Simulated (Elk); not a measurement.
# CuO: band structure with WC

The system is CuO.

```xyz
2
Lattice="2.8363 0.0000 0.0000 -1.4182 2.4563 0.0000 0.0000 0.0000 2.7681" Properties=species:S:1:pos:R:3 pbc="T T T"
Cu    0.0000    0.0000    0.0000
O     1.4182    0.8188    1.3841
```

Measurements of this composition are mostly on another form, of space group No. 15.

```json
{"Program": "Elk 11.2.3 (patched build)", "Task": "band structure", "Functional": "WC", "Potentials or basis": "APW+lo converged", "rgkmax": "10", "k mesh": "9 × 9 × 8", "Occupations": "fermi-dirac, width 0.05 eV", "Spin": "no spin polarisation", "Band path": "G-M-K-G-A-L-H-A", "tasks": "[0, 21]", "Muffin-tin radii": "Cu 2.16, O 1.62 bohr", "gmaxvr": "20", "lmaxapw": "10", "lmaxo": "8", "nrmtscf": "1.5", "nxlo": "2", "lorbcnd": "yes", "nempty": "8", "epspot": "1e-06", "epsengy": "1e-05", "maxscl": "120", "tforce": "yes"}
```

The band gap along the path is none (metal or under the smearing width). The density of states at the Fermi level is 1.95 states/eV per cell.

Levels at the corners of the path, in eV from the Fermi level:
```tsv
point	band 8	band 9	band 10	band 11	band 12	band 13	band 14	band 15
Γ	-2.63	-1.73	-1.73	-0.13	-0.13	1.00	15.04	16.52
M	-2.88	-1.85	-1.26	-1.19	0.29	5.85	8.71	15.22
K	-2.08	-1.90	-1.64	-1.62	0.56	8.74	9.43	10.20
Γ	-2.63	-1.73	-1.73	-0.13	-0.13	1.00	15.04	16.52
A	-2.20	-2.20	-1.49	-0.18	-0.18	7.06	7.49	20.87
L	-1.89	-1.39	-1.34	-1.16	0.56	4.99	11.31	11.33
H	-2.12	-1.61	-1.46	-0.46	0.51	6.05	7.30	12.51
A	-2.20	-2.20	-1.49	-0.18	-0.18	7.06	7.49	20.87
```

Wall time 2.2 min on 2 threads of Intel(R) Xeon(R) Platinum 8488C (Sapphire Rapids), on a shared host, peak memory 0.14 GiB.

Caveat: with lmaxo under 10 this program's forces and energies of distorted or low-symmetry cells aren't converged; an odd number of electrons without spin polarisation forces a metal; a magnetic or distorted state may lie lower; the run has no spin polarisation; semilocal functionals often make such compounds metallic where correlation or magnetic order opens a gap, which also shifts bond lengths; some core charge leaks from the spheres.
